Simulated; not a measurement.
Start of a relaxation of ScAlN2:

```cif
data_structure
_symmetry_space_group_name_H-M 'P3m1'
_symmetry_Int_Tables_number 156
_cell_length_a 3.4037
_cell_length_b 3.4037
_cell_length_c 5.4462
_cell_angle_alpha 90.000
_cell_angle_beta 90.000
_cell_angle_gamma 120.000
_cell_volume 54.64
loop_
_atom_site_label
_atom_site_type_symbol
_atom_site_symmetry_multiplicity
_atom_site_Wyckoff_symbol
_atom_site_fract_x
_atom_site_fract_y
_atom_site_fract_z
_atom_site_occupancy
Sc1 Sc 1 a 0.00000 0.00000 0.50000 1
Al1 Al 1 c 0.66667 0.33333 0.00000 1
N1 N 1 c 0.66667 0.33333 0.38000 1
N2 N 1 a 0.00000 0.00000 0.88000 1
```

The calculation used an electronic-structure code, DFT PBE, scalar-relativistic, plane waves, PAW. Cutoff 420 eV, Gaussian smearing, Γ-centred meshes. Cell and atoms relax first on a coarse mesh and then on a converged one. In between, the cell is made exact in the group found at 0.06 Å. The steps can't lower the symmetry of their start. No spin polarisation.

A guess keeps its type if space group and coordination stay and the shape of the cell changes little (axis ratios within about 15 %, angles within 6°); the volume may change.

Question: Does this structure survive the relaxation?

Answer: It keeps its type. The symmetry stays P3m1 (No. 156). The volume per atom shrinks by 8.1 %, from 13.7 to 12.5 Å³. The shortest distance goes from 2.07 Å (Al–N and Sc–N) to 1.89 Å (Al–N). The ratio c/a of the conventional cell changes by a factor of 0.97. Counting neighbours within 15 % of an atom's shortest distance, the start has Al 4, N 4, Sc 4 and the end Al 4, N 4, Sc 4.

Energies over the elements count from the elements' standard structures at the same level (N₂ as a molecule), with no fitted energy shifts.

Question: At what energy does it end?

Answer: −1.413 eV/atom.

The last run used a 12×12×6 mesh (in the run's order of axes) for its 4-atom cell and Gaussian smearing of 0.02 eV. Symmetry constrained the relaxation, so the result can be a saddle point. Another cell of ScAlN2 relaxed alike, in R-3m, lies 51 meV/atom lower, so this cell isn't the stable form at this level.

Wall-clock times with 4 atoms in the input, where recorded: PBE single point, 1 s; PBE cell relaxation (3 runs), 7.5 to 17 s each. They ran on one thread of Intel Xeon 6975P-C (Granite Rapids). Launch command: `dft run input.yaml --threads 1 --pin off --max-ram 2560MiB --backend cpu --events-out ev --progress --plain --runs-dir out`. The times give a sense of scale, and aren't a controlled comparison. The hosts were shared, so the times are rough. The program was a development build.
